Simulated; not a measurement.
The calculation used DFT PBE, scalar-relativistic, plane waves, PAW. Settings: cutoff 420 eV, Γ-centred meshes spaced at most about 0.3 Å⁻¹, and about 0.25 Å⁻¹ or finer for metals (2π included), Gaussian smearing. Spin is collinear in cells that carry moments; the others ran without spin or lost their moments.

Each guess is relaxed in cell and atoms at zero pressure, on a coarse mesh first where it starts far from rest and then on a converged one. The steps can't lower the symmetry of the start, but it can rise. Energies are static (0 K, no zero-point motion).

Two unrelaxed guesses for Ca2TaO3:

A.

```cif
data_structure
_symmetry_space_group_name_H-M 'P4/mmm'
_symmetry_Int_Tables_number 123
_cell_length_a 3.8215
_cell_length_b 3.8215
_cell_length_c 4.1755
_cell_angle_alpha 90.000
_cell_angle_beta 90.000
_cell_angle_gamma 90.000
_cell_volume 60.98
loop_
_atom_site_label
_atom_site_type_symbol
_atom_site_symmetry_multiplicity
_atom_site_Wyckoff_symbol
_atom_site_fract_x
_atom_site_fract_y
_atom_site_fract_z
_atom_site_occupancy
Ca1 Ca 2 f 0.50000 0.00000 0.00000 1
Ta1 Ta 1 a 0.00000 0.00000 0.00000 1
O1 O 2 e 0.50000 0.00000 0.50000 1
O2 O 1 b 0.00000 0.00000 0.50000 1
```

B.

```cif
data_structure
_symmetry_space_group_name_H-M 'R-3m:H'
_symmetry_Int_Tables_number 166
_cell_length_a 4.9860
_cell_length_b 4.9860
_cell_length_c 12.6327
_cell_angle_alpha 90.000
_cell_angle_beta 90.000
_cell_angle_gamma 120.000
_cell_volume 271.97
loop_
_atom_site_label
_atom_site_type_symbol
_atom_site_symmetry_multiplicity
_atom_site_Wyckoff_symbol
_atom_site_fract_x
_atom_site_fract_y
_atom_site_fract_z
_atom_site_occupancy
Ca1 Ca 6 c 0.00000 0.00000 0.12267 1
Ta1 Ta 3 b 0.33333 0.66667 0.16667 1
O1 O 9 e 0.50000 0.50000 0.00000 1
```

Question: Do they relax into the same structure? If not, which is lower?

Answer: No. B ends lower, by 0.87 eV/atom. A: P4/mmm at 10.2 Å³/atom → P4/mmm at 38.6 Å³/atom; B: R-3m at 15.1 Å³/atom → R-3m at 13.8 Å³/atom. Counting O atoms around Ca and Ta (those within 1.25 times the shortest such distance or 1.15 times the sum of covalent radii, 1.27 where that leaves under three), the end of A has Ca 2, Ta 2 and the end of B has Ca 3, Ta 6. End of A. Conventional cell: a = 7.611 Å, c = 3.999 Å. Ca is surrounded by 2 O at 2.00 Å and 2 Ta at 3.81 Å; around Ta lie 2 O at 2.00 Å and 4 Ca at 3.81 Å; O on a site of symmetry 4/mmm is surrounded by 2 Ta at 2.00 Å; 1 more site not described. End of B. Conventional cell: a = 5.631 Å, c = 9.077 Å. Ca has 3 O at 2.22 Å, 1 Ca at 3.01 Å, 1 Ta at 3.03 Å, 6 O at 3.19 Å, 3 Ta at 3.25 Å and 3 Ca at 3.25 Å; Ta has 6 O at 2.22 Å, 2 Ca at 3.03 Å and 6 Ca at 3.25 Å; O is surrounded by 2 Ta at 2.22 Å and 2 Ca at 2.22 Å.

Ends held by symmetry can be saddle points. Neither end is the lowest form computed: that has Ca and Ta ordered on rock salt sites, space group P-3m1 (No. 164) and lies 0.43 eV/atom below the better end. These runs have no spin–orbit coupling, which can matter for Ta. In R-3m an odd number of electrons in the primitive cell allows no gap without spin; a larger cell or a magnetic state could open one. A magnetic state wasn't ruled out in cells without spin, among them R-3m. The magnetic state reached may not be the lowest. Some structure types and database cells were kept out of the candidates from the start, so a known form may be missing.
